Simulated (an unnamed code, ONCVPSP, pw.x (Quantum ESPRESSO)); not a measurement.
**Cs (Z = 55): does the ONCV potential hold in the solid?**

ONCVPSP 4.0.1.1 (patched build) input, shortened (lines: element, Z, core and valence counts, functional; n l f; lmax; l rc ep ncon nbas qcut; lloc lpopt rc5 dvloc0; l nproj debl; icmod fcfact rcfact), PBE, scalar-relativistic:

```
  Cs 55.00    9    3        4      upf
    1    0    2.00
    2    0    2.00
    2    1    6.00
    3    0    2.00
    3    1    6.00
    3    2   10.00
    4    0    2.00
    4    1    6.00
    4    2   10.00
    5    0    2.00
    5    1    6.00
    6    0    1.00
    2
    0    3.10    0.00    5    8    4.90
    1    2.80    0.00    4    8    4.30
    2    2.75    0.09    4    8    3.20
    4    5    2.30    0.00
    0    2    3.20
    1    2    0.70
    2    2    0.40
    3    2.25    1.10
```

In the d channel the program set the typed energies aside and used 0.050, 0.450 Ha.

Atomic tests: cutoffs needed: 7.3 Ha and 8.9 Ha (the cutoffs (Ha) at which the residual kinetic energy of the hardest occupied pseudo-wave falls to 1 and 0.1 mHa per electron); ghost test: no bound ghost flagged; no localised positive-energy state flagged; largest excitation error: -22 meV (all-electron minus pseudo) for 5s2 5p5 6s1, out of 4 test configurations.

Crystal test: diamond Cs in pw.x 7.5, no spin, 8³ k-points, Fermi–Dirac smearing 0.01 Ry, cutoffs 50/200 Ry. The reference is all-electron LAPW (unnamed code) with the same functional, mesh and smearing; V0 and B0 come from Birch–Murnaghan fits to the pressures at five volumes. Errors are pseudo minus all-electron; Δ is the rms difference of the E(V) curves that follow from these fits, minima aligned, over ±6 % about the mean V0. Mesh and smearing are coarse, so the numbers serve the comparison and aren't converged zero-temperature values; the lattice is a test structure that the element need not adopt.

| V (Å³/atom) | P all-electron (GPa) | P pseudo (GPa) |
| --- | --- | --- |
| 178.799 | 0.03 | 0.03 |
| 183.505 | 0.01 | 0.01 |
| 188.210 | -0.00 | -0.00 |
| 192.915 | -0.02 | -0.02 |
| 197.620 | -0.03 | -0.03 |

All-electron: a0 = 11.452 Å (V0 = 187.74 Å³/atom), B0 = 0.6 GPa.

Pseudopotential: mean pressure error (GPa): -0.00; a0 (Å): 11.452; a0 error (%): -0.00; B0 error (%): +0.6; Δ (meV/atom): 0.0.

Q: At the middle volume, how do free energy and pressure move when the wave cutoff is lowered (ecutrho kept at four times it)?

A:

| cutoff (Ry) | shift of F (meV/atom) | shift of P (GPa) |
| --- | --- | --- |
| 22 | +0.5 | -0.00 |
| 30 | +0.2 | +0.00 |
| 40 | +0.1 | +0.00 |

The run at the middle volume (29 k-points, 8 iterations) took about 4.7 min on one core of a shared host (Neoverse-N1, 64 threads, 124 GiB, load 55).
